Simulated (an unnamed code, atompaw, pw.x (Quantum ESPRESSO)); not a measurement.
**pw.x on fcc Se: one setting changed**

Potential: PAW, atompaw 4.2.0.5, PBE; core [Ar], reference 3d10 4s2 4p4; waves: 4s (bound); 4s channel at 2 Ry; 4p (bound); 4p channel at 3.35 Ry; 3d (bound); 3d channel at -2.15 Ry; local part: troulliermartins scheme with l = 3 at 0.5 Ry, radius 1.65 bohr; core correction: smooth core density matched at 1.80 bohr; augmentation: sinc compensation charge, radius 1.80 bohr; PAW radius 2.00 bohr; waves and projectors: bloechl.

The reference run (k-mesh 13³, cutoffs 100/900 Ry, Fermi–Dirac 0.01 Ry, mixing_beta 0.4, conv_thr 1e-9, no spin) gives 0.22 GPa at 20.415 Å³/atom, where all-electron LAPW gives 0.17 GPa. This run, with its own iteration cap, changes mixing_beta to 1.8, a wrong or extreme entry chosen on purpose.

```
&control
  calculation='scf', prefix='x', pseudo_dir='./', outdir='./tmp', tstress=.true., disk_io='none'
/
&system
  ibrav=0, nat=1, ntyp=1, ecutwfc=100, ecutrho=900, nbnd=16,
  occupations='smearing', smearing='fd', degauss=0.01
/
&electrons
  conv_thr=1e-09, mixing_beta=1.8, electron_maxstep=70
/
ATOMIC_SPECIES
Se 1.0 Se.UPF
CELL_PARAMETERS angstrom
  0.00000000 2.16923430 2.16923430
  2.16923430 0.00000000 2.16923430
  2.16923430 2.16923430 0.00000000
ATOMIC_POSITIONS crystal
Se 0.0000 0.0000 0.0000
K_POINTS automatic
13 13 13 0 0 0
```

```bash
pw.x < Se.scf.in > Se.scf.out
```

Question: How does the run end?

Answer: It converges in 8 iterations; the free energy moves by +0.0 meV/atom and the pressure by +0.00 GPa. The result is that of the reference run.

```
Message from routine setup:
     using ibrav=0 with symmetry is DISCOURAGED, use correct ibrav instead
     lattice parameter (alat)  =       5.7972  a.u.
     unit-cell volume          =     137.7672 (a.u.)^3
     number of electrons       =        16.00
     number of Kohn-Sham states=           16
     kinetic-energy cutoff     =     100.0000  Ry
     charge density cutoff     =     900.0000  Ry
     scf convergence threshold =      1.0E-09
     Exchange-correlation= SLA PW PBX PBC
     number of k points=    84  Fermi-Dirac smearing, width (Ry)=  0.0100
     iteration #  1     ecut=   100.00 Ry     beta= 1.80
     total energy              =    -401.76304748 Ry
     estimated scf accuracy    <       0.00176851 Ry
     iteration #  2     ecut=   100.00 Ry     beta= 1.80
     total energy              =    -401.76306391 Ry
     estimated scf accuracy    <       0.00408823 Ry
     iteration #  3     ecut=   100.00 Ry     beta= 1.80
     total energy              =    -401.76377236 Ry
     estimated scf accuracy    <       0.00017036 Ry
     [... 2 iterations left out ...]
     iteration #  6     ecut=   100.00 Ry     beta= 1.80
     total energy              =    -401.76379040 Ry
     estimated scf accuracy    <       0.00000032 Ry
     iteration #  7     ecut=   100.00 Ry     beta= 1.80
     total energy              =    -401.76379064 Ry
     estimated scf accuracy    <       0.00000013 Ry
     iteration #  8     ecut=   100.00 Ry     beta= 1.80
     the Fermi energy is    12.1434 ev
!    total energy              =    -401.76379073 Ry
     estimated scf accuracy    <          2.9E-10 Ry
     smearing contrib. (-TS)   =      -0.00403995 Ry
     convergence has been achieved in   8 iterations
          total   stress  (Ry/bohr**3)                   (kbar)     P=        2.17
     Message from routine punch:
     Nothing written, as per user request (disk_io='none')
```

The run took about 54 s on one core of a shared host (Intel(R) Xeon(R) Platinum 8488C, 96 threads, 744 GiB, load 33).

The version of Quantum ESPRESSO was 7.5.
